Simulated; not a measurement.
All numbers below come from DFT PBE, scalar-relativistic, plane waves, PAW. Several structures of BaAgF3 were relaxed, and the powder pattern of one of them was computed from 10° to 70° in 2θ (λ = 1.5406 Å; lines under 1 % are left out).

Cu Kα1 powder pattern (kinematic, no thermal factors).
2θ (°) (relative intensity): 19.00 (15), 26.59 (100), 27.40 (91), 31.86 (6), 32.20 (2), 33.56 (2), 38.55 (46), 42.78 (27), 43.86 (2), 46.44 (17), 47.95 (45), 48.45 (32), 54.76 (8), 56.56 (12), 57.63 (9), 59.37 (3), 60.22 (2), 62.31 (11), 63.55 (16), 64.97 (5), 66.59 (6)

Question: Which structure gives it?
1. Space group R32 (No. 155), trigonal, a = 6.339 Å, c = 9.714 Å. Around Ba lie 6 F at 2.61 Å; Ag is surrounded by 3 F at 2.26 Å; F is surrounded by 1 Ag at 2.26 Å and 2 Ba at 2.61 Å.
2. Space group R3c (No. 161), trigonal, a = 6.504 Å, c = 16.667 Å. Ba has 6 F at 2.59–2.63 Å and 4 Ag at 3.68–3.86 Å; Ag is surrounded by 3 F at 2.42 Å, 3 F at 2.65 Å and 4 Ba at 3.68–3.86 Å; around F lie 1 Ag at 2.42 Å, 2 Ba at 2.59–2.63 Å and 1 Ag at 2.65 Å.
3. Space group Pm-3m (No. 221), cubic, a = 4.579 Å. Ba is surrounded by 12 F at 3.24 Å; around Ag lie 6 F at 2.29 Å; around F lie 2 Ag at 2.29 Å, 4 Ba at 3.24 Å and 8 F at 3.24 Å.

Answer: 2. Its strongest line, at 2θ = 26.59°, has d = λ/(2 sin θ) = 3.350 Å and is the (1 0 4) reflection of the conventional R3c cell with a = 6.504 Å, c = 16.667 Å. The others have their strongest lines at 24.5° (1); 27.5° (3).

The cells needn't be stable.
